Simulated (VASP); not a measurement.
# MgO in VASP: relaxation of the atoms with PBEsol

Aim: the relaxation of the atoms of MgO with PBEsol.

All numbers are computed with VASP 6.6.1; they aren't measurements. Logs are shortened: lines on timing, memory, paths and dates and some standing lists are left out, and cuts for length are marked.

### Step 1. The structure

The cell holds a slab with vacuum, 8 atoms: a = 2.975 Å, b = 2.975 Å, c = 26.802 Å, α = 90.00°, β = 90.00°, γ = 90.00°.

The cell was built by a generator and needn't be a form met in nature.

### Step 2. Relaxation of the atoms, PBEsol

INCAR

```
SYSTEM = MgO
  PREC = Accurate
  ENCUT = 520
  EDIFF = 1E-6
  ISMEAR = 0
  SIGMA = 0.05
  LREAL = .False.
  LASPH = .True.
  NELM = 120
  ALGO = Normal
  ISIF = 2
  LWAVE = .False.
  LCHARG = .False.
  LDIPOL = .True.
  IDIPOL = 3
  DIPOL = 0.5 0.5 0.500
  GGA = PS
  IBRION = 2
  NSW = 90
  EDIFFG = -0.02
  KPAR = 2
```

KPOINTS

```
regular mesh
0
Gamma
  11 11 1
  0 0 0
```

POSCAR

```
MgO
1.0
    2.9754204700      0.0000000000      0.0000000000
    0.0000000000      2.9754204700      0.0000000000
    0.0000000000      0.0000000000     26.8022089000
Mg O
4 4
Direct
    0.0000000000      0.0000000000      0.3822518700
    0.5000000000      0.5000000000      0.4607506200
    1.0000000000      1.0000000000      0.5392493800
    0.5000000000      0.5000000000      0.6177481300
    0.5000000000      0.5000000000      0.3822518700
    0.0000000000      1.0000000000      0.4607506200
    0.5000000000      0.5000000000      0.5392493800
    0.0000000000      1.0000000000      0.6177481300
```

Potentials or basis: VASP PAW PBE potentials, release 64 (Mg, O).

The run is started by

```sh
$ cat potpaw_PBE.64/Mg/POTCAR potpaw_PBE.64/O/POTCAR > POTCAR
$ mpirun -np 2 vasp_std > vasp.out
```

OUTCAR:

```text
SYSTEM = MgO
   PREC = Accurate
   ENCUT = 520
   EDIFF = 1E-6
   ISMEAR = 0
   LREAL = .False.
   LASPH = .True.
   NELM = 120
   ISIF = 2
   GGA = PS
   IBRION = 2
   NSW = 90
   EDIFFG = -0.02

 ion  position               nearest neighbor table
   1  0.000  0.000  0.382-   6 2.10   5 2.10   5 2.10   5 2.10   5 2.10   2 2.98   2 2.98   2 2.98
                             2 2.98
   2  0.500  0.500  0.461-   5 2.10   6 2.10   6 2.10   6 2.10   6 2.10   7 2.10   1 2.98   1 2.98
                             1 2.98   1 2.98   3 2.98   3 2.98   3 2.98   3 2.98
   3  0.000  0.000  0.539-   8 2.10   7 2.10   7 2.10   7 2.10   7 2.10   6 2.10   4 2.98   4 2.98
                             4 2.98   4 2.98   2 2.98   2 2.98   2 2.98   2 2.98
   4  0.500  0.500  0.618-   7 2.10   8 2.10   8 2.10   8 2.10   8 2.10   3 2.98   3 2.98   3 2.98
                             3 2.98
   5  0.500  0.500  0.382-   2 2.10   1 2.10   1 2.10   1 2.10   1 2.10
   6  0.000  0.000  0.461-   1 2.10   2 2.10   2 2.10   2 2.10   2 2.10   3 2.10
   7  0.500  0.500  0.539-   4 2.10   3 2.10   3 2.10   3 2.10   3 2.10   2 2.10
   8  0.000  0.000  0.618-   3 2.10   4 2.10   4 2.10   4 2.10   4 2.10

  LATTYP: Found a simple tetragonal cell.
 ALAT       =     2.9754204700
 C/A-ratio  =     9.0078727260

  Lattice vectors:

 A1 = (   2.9754204700,   0.0000000000,   0.0000000000)
 A2 = (   0.0000000000,   2.9754204700,   0.0000000000)
 A3 = (   0.0000000000,   0.0000000000,  26.8022089000)

Analysis of symmetry for initial positions (statically):
=====================================================================
 Subroutine PRICEL returns:
 Original cell was already a primitive cell.

 Routine SETGRP: Setting up the symmetry group for a
 simple tetragonal supercell.

 Subroutine GETGRP returns: Found 16 space group operations
 (whereof  8 operations were pure point group operations)
 out of a pool of 16 trial point group operations.

The static configuration has the point symmetry C_4v.
 The point group associated with its full space group is D_4h.

Analysis of symmetry for dynamics (positions and initial velocities):
=====================================================================
 Subroutine PRICEL returns:
 Original cell was already a primitive cell.

 Routine SETGRP: Setting up the symmetry group for a
 simple tetragonal supercell.

 Subroutine GETGRP returns: Found 16 space group operations
 (whereof  8 operations were pure point group operations)
[... 128 lines left out ...]
   IALGO  =     38    algorithm
   IMIX   =      4    mixing-type and parameters
     AMIX     =   0.40;   BMIX     =  1.00
     AMIX_MAG =   1.60;   BMIX_MAG =  1.00
  volume/ion in A,a.u.               =      29.66       200.16
  Fermi-wavevector in a.u.,A,eV,Ry     =   0.839529  1.586480  9.589509  0.704809
  Thomas-Fermi vector in A             =   1.953762
   LORBIT       =      0    0 simple, 1 ext, 2 COOP (PROOUT), +10 PAW based schemes
   GGA     = PS    functional components
   LHFCALC =     F    Hartree Fock is set to
   AEXX    =    0.0000 exact exchange contribution
   IVDW    =     0    specifies the selected vdW correction
   LEPSILON=     F    determine dielectric tensor
   LRPA    =     F    only Hartree local field effects (RPA)
 conjugate gradient relaxation of ions
 non-spin polarized calculation
 Gauss-broadening in eV      SIGMA  =   0.05
  energy-cutoff  :      520.00
  volume of cell :      237.28
 maximum number of plane-waves:      6453
 NGX is ok and might be reduce to    24
   NGX = 11   NGY = 11   NGZ = 99

 dipolmoment           0.000000      0.000000     -0.000000 electrons x Angstroem

--------------------------------------- Ionic step        1  -------------------------------------------

 number of electron      31.9999981 magnetization

 Free energy of the ion-electron system (eV)
  ---------------------------------------------------
  ext. energy  EPLUGINS =         0.00000000
  ---------------------------------------------------
  free energy    TOTEN  =       -48.89678828 eV

  energy without entropy =      -48.89678828  energy(sigma->0) =      -48.89678828

------------------------ aborting loop because EDIFF is reached ----------------------------------------

  FORCE on cell =-STRESS in cart. coord.  units (eV):
  Direction    XX          YY          ZZ          XY          YZ          ZX
  --------------------------------------------------------------------------------------
  -------------------------------------------------------------------------------------
  Total       -3.6576460     -3.6576460      0.0978184      0.0000000      0.0000000     -0.0000000
  in kB      -24.6970436    -24.6970436      0.6604865      0.0000000      0.0000000     -0.0000000
  external PRESSURE =     -16.2445336 kB  Pullay stress =       0.0000000 kB
[... 113 lines left out ...]
--------------------------------------- Ionic step        4  -------------------------------------------

 number of electron      32.0000006 magnetization

 dipolmoment           0.000000      0.000000      0.000000 electrons x Angstroem

 Free energy of the ion-electron system (eV)
  ---------------------------------------------------
  ext. energy  EPLUGINS =         0.00000000
  ---------------------------------------------------
  free energy    TOTEN  =       -48.91840399 eV

  energy without entropy =      -48.91840399  energy(sigma->0) =      -48.91840399

 E-fermi :  -2.4105     XC(G=0):  -4.0977

 val. band max:       -2.6426157621   @ k =   0.0000   0.0000   0.0000
 cond. band min:       1.0077854001   @ k =   0.0000   0.0000   0.0000
 fundamental gap:      3.6504011622
 Fermi energy:        -2.4104850786

 k-point     1 :       0.0000    0.0000    0.0000
  band No.  band energies     occupation
      1     -19.6366      2.00000
      2     -19.0444      2.00000
      3     -18.4331      2.00000
      4     -18.2247      2.00000
      5      -6.4009      2.00000
      6      -5.3407      2.00000
[... 493 lines left out ...]
     20       6.9270      0.00000
     21       7.6002      0.00000

------------------------ aborting loop because EDIFF is reached ----------------------------------------

 vacuum level on the upper side and lower side of the slab       (xc-potential included)        -0.188        -0.188

  FORCE on cell =-STRESS in cart. coord.  units (eV):
  Direction    XX          YY          ZZ          XY          YZ          ZX
  --------------------------------------------------------------------------------------
  -------------------------------------------------------------------------------------
  Total       -3.6158708     -3.6158708      0.0586419      0.0000000     -0.0000000      0.0000000
  in kB      -24.4149707    -24.4149707      0.3959601      0.0000000     -0.0000000      0.0000000
  external PRESSURE =     -16.1446605 kB  Pullay stress =       0.0000000 kB
[... 23 lines left out ...]
  FREE ENERGIE OF THE ION-ELECTRON SYSTEM (eV)
  ---------------------------------------------------
  free  energy   TOTEN  =       -48.9184039905 eV

  energy  without entropy=      -48.9184039905  energy(sigma->0) =      -48.91840399

 reached required accuracy - stopping structural energy minimisation

 vacuum level on the upper side and lower side of the slab         2.451         2.451
```

OSZICAR:

```text
N       E                     dE             d eps       ncg     rms          rms(c)
DAV:   1     0.295741264463E+03    0.29574E+03   -0.12876E+04   898   0.119E+03
[... 52 lines left out ...]
DAV:   1    -0.489182141945E+02   -0.80625E-03   -0.29480E-01  1002   0.422E+00    0.498E-02
DAV:   2    -0.489184996616E+02   -0.28547E-03   -0.44440E-03   992   0.515E-01    0.409E-02
DAV:   3    -0.489184505705E+02    0.49091E-04   -0.97170E-05  1187   0.840E-02    0.316E-02
DAV:   4    -0.489184115791E+02    0.38991E-04   -0.85997E-05  1022   0.679E-02    0.152E-02
DAV:   5    -0.489184026504E+02    0.89287E-05   -0.40013E-05  1067   0.606E-02    0.825E-03
DAV:   6    -0.489184033043E+02   -0.65386E-06   -0.39352E-05  1003   0.556E-02    0.653E-03
DAV:   7    -0.489184039905E+02   -0.68629E-06   -0.40043E-06   911   0.159E-02
   4 F= -.48918404E+02 E0= -.48918404E+02  d E =-.996823E-03
```

Run time: 2.1 min. Hardware: 2 MPI ranks of Intel Xeon 6975P-C (Granite Rapids), shared host; peak memory 0.37 GiB.

What came out:

| Property | Result |
| --- | --- |
| Free energy | -48.9184 eV |
| Energy gained by relaxing | 2.7 meV/atom |
| Ionic steps | 4 |
| Largest force after relaxing | 0.010 eV/Å |
| Band gap on the k mesh | 3.65 eV, direct |

Forces on the atoms (eV/Å):
```
Mg   0.000  0.000 -0.010
Mg   0.000  0.000 -0.008
Mg   0.000  0.000  0.008
Mg   0.000  0.000  0.010
O    0.000  0.000 -0.009
O    0.000  0.000 -0.006
O    0.000  0.000  0.006
O    0.000  0.000  0.009
```

The path:
```csv
step,energy change (eV),largest force (eV/Å),pressure (GPa)
1,0.0000,0.4637,-1.62
2,-0.0205,0.0938,-1.61
3,-0.0206,0.1000,-1.60
4,-0.0216,0.0096,-1.61
```

Final structure:
```xyz
8
Lattice="2.9754 0.0000 0.0000 0.0000 2.9754 0.0000 0.0000 0.0000 26.8022" Properties=species:S:1:pos:R:3 pbc="T T T"
Mg    0.0000    0.0000   10.2676
Mg    1.4877    1.4877   12.3448
Mg    2.9754    0.0000   14.4574
Mg    1.4877    1.4877   16.5346
O     1.4877    1.4877   10.2195
O     0.0000    2.9754   12.3541
O     1.4877    1.4877   14.4482
O     2.9754    0.0000   16.5827
```

Caveat: the PAW data sets were made with another functional, which shifts forces and pressure a little.
